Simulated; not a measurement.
input.yaml

```yaml
crystal:
  lattice:
    - [2.0994949254, 1.2121439603, 3.5956640326]
    - [-2.0994949254, 1.2121439603, 3.5956640326]
    - [0.0, -2.4242879206, 3.5956640326]
  atoms:
    - { symbol: Sb, position: [0.235585093, 0.235585093, 0.235585093] }
    - { symbol: Sb, position: [0.764414907, 0.764414907, 0.764414907] }
hamiltonian:
  xc: pbesol
  pseudopotentials:
    kind: paw
    paw:
      Sb: "pseudopotentials/Sb.paw"
basis:
  ecutwfc: 420
  fft_grid_basis: typed
kpoints:
  mp_grid: { grid: [15, 15, 15], shift: [0, 0, 0] }
magnetization:
  spin_polarized: false
scf:
  occupations: { method: fermi_dirac, width: 0.1 }
output:
  stress: true
```

and its output:

```
Warning: the record states the generating functional pbe (its physics header spells it `PBE`), which answers neither for hamiltonian.xc's functional nor for the pbesol family's — results may be inconsistent (PPs are generated against a specific XC)
Engine: dft, x86_64-unknown-linux-gnu
Pseudopotentials: kind: paw
Pseudopotential: Sb, paw, valence charge 15, recommended cutoff 420 eV (normal) 
Functional definition: PBEsol
  exchange = pbesol_x
  correlation = pbesol_c
Crystal: 2 atoms, lattice volume = 54.903 Å³
Basis set: ecut = 420 eV, 1051 PW (Γ)
Bands: 19, of which v1, the nominal top of the filled ones, is band 15 counted from 1 (14 counted from 0)
Symmetry: 12 space group operations
Space group: R-3m (ITA 166), of the structure as read, at distance tolerance 3.8e-5 Å
k-points: 344 of 3375
Non-local potential: Sb, projectors of the file, l = 0: 2, l = 1: 2, l = 2: 2, l = 3: 2
PAW form: soft (Blöchl's): semilocal exchange-correlation on the pseudo side does not see the compensation charge
PAW frozen core: Sb, regenerated for the run's functional, and the local potential with it (the file was generated under x = pbe(κ = 0.804, μ = 0.2195149727645171), c = pbe(β = 0.06672455060314922))
PAW one-centre angular grid: Sb, 590 points (default); XC on 64 Gauss nodes
Initial density: superposition of atomic densities (neutral atoms: chi_scale 0, normalization atom), corrected by the library's trained network
Initial wavefunctions: pseudopotential atomic-orbital guess
Functional: x = pbesol(κ = 0.804, μ = 0.12345679012345678), c = pbesol(β = 0.046)
SCF iter   1: F=—  HF=-12816.095568 eV  |F-HF|=—  |Δ(HF+E_count)|=         —  Δρ=2.91e-3  dr2=3.80e-3  ethr=1.77e-3  ⟨swp⟩=5.9  Hψ=32814  notcnv=0
SCF iter   2: F=—  HF=-12816.092718 eV  |F-HF|=—  |Δ(HF+E_count)|=   2.85e-3  Δρ=1.88e-3  dr2=1.38e-3  ethr=1.27e-5  ⟨swp⟩=2.5  Hψ=14135  notcnv=0
SCF iter   3: F=—  HF=-12816.092323 eV  |F-HF|=—  |Δ(HF+E_count)|=   3.95e-4  Δρ=6.74e-4  dr2=1.33e-4  ethr=4.59e-6  ⟨swp⟩=2.0  Hψ=11702  notcnv=0
SCF iter   4: F=—  HF=-12816.092225 eV  |F-HF|=—  |Δ(HF+E_count)|=   9.79e-5  Δρ=2.32e-4  dr2=2.61e-5  ethr=4.45e-7  ⟨swp⟩=2.0  Hψ=11685  notcnv=0
SCF iter   5: F=—  HF=-12816.092213 eV  |F-HF|=—  |Δ(HF+E_count)|=   1.24e-5  Δρ=3.69e-5  dr2=1.53e-6  ethr=8.70e-8  ⟨swp⟩=2.0  Hψ=11701  notcnv=0
SCF iter   6: F=—  HF=-12816.092213 eV  |F-HF|=—  |Δ(HF+E_count)|=   1.99e-7  Δρ=1.50e-5  dr2=1.53e-7  ethr=5.09e-9  ⟨swp⟩=3.0  Hψ=12464  notcnv=0
SCF iter   7: F=-12816.092213 eV  HF=-12816.092213 eV  |F-HF|=2.92e-8  |Δ(HF+E_count)|=   1.62e-8  Δρ=9.45e-6  dr2=3.23e-8  ethr=3.33e-10  ⟨swp⟩=4.3  Hψ=20174  notcnv=0
SCF 1 converged in 7 iterations: F = -12816.092213 eV  dr2 = 3.23e-8
SCF converged after 7 iterations
Free energy (F): -12816.092213 eV
Harris-Foulkes:  -12816.092213 eV  (|F-HF|=2.92e-8)
Internal energy: -12816.079593 eV  (E = F + TS)
E sigma→0 (E₀):  -12816.085903 eV
Entropy (-TS):   -0.012620 eV (-6.310 meV/atom)
Fermi energy:    11.377564 eV
--- Per-component energies (eV) ---
  E_band       = -301.664063
  E_kinetic    = 417.839545
  E_local      = -3040.848449  (includes V_loc(G=0)·N_el)
  E_nonlocal   = 728.904654
  E_hartree    = 1388.222949
  E_xc         = -276.499128
  E_vxc        = -195.257947  (∫ρ·V_xc dr)
  E_paw        = -8999.716032  (= ΣΔE_a)
  E_vpaw       = -988.758322  (= ΣTr[D̂ρ^β])
  E_aug_tail   = -0.000004  (compensation charges beyond the density's cutoff)
  E_ewald      = -3034.646841
  E_core_change = 0.663714  (= ΣΔE_core)
  E_smearing   = -0.012620  (= −TS)
  E_closure    = 0.000000  (closes the sum)
  Σ components = -12816.092213   (vs F -12816.092213, Δ=0.00e0)
--- Stress (GPa, compression-positive) ---
        6.221396      -0.000000      -0.000000
       -0.000000       6.221396      -0.000000
       -0.000000      -0.000000       5.289222
  P = ⅓ Tr σ = 5.9107 GPa (59.107 kbar)
```

A run of the PBEsol equation of state behind this (2 atoms in its input) took 5.5 s on 4 threads (processor not recorded). The program was a development build.
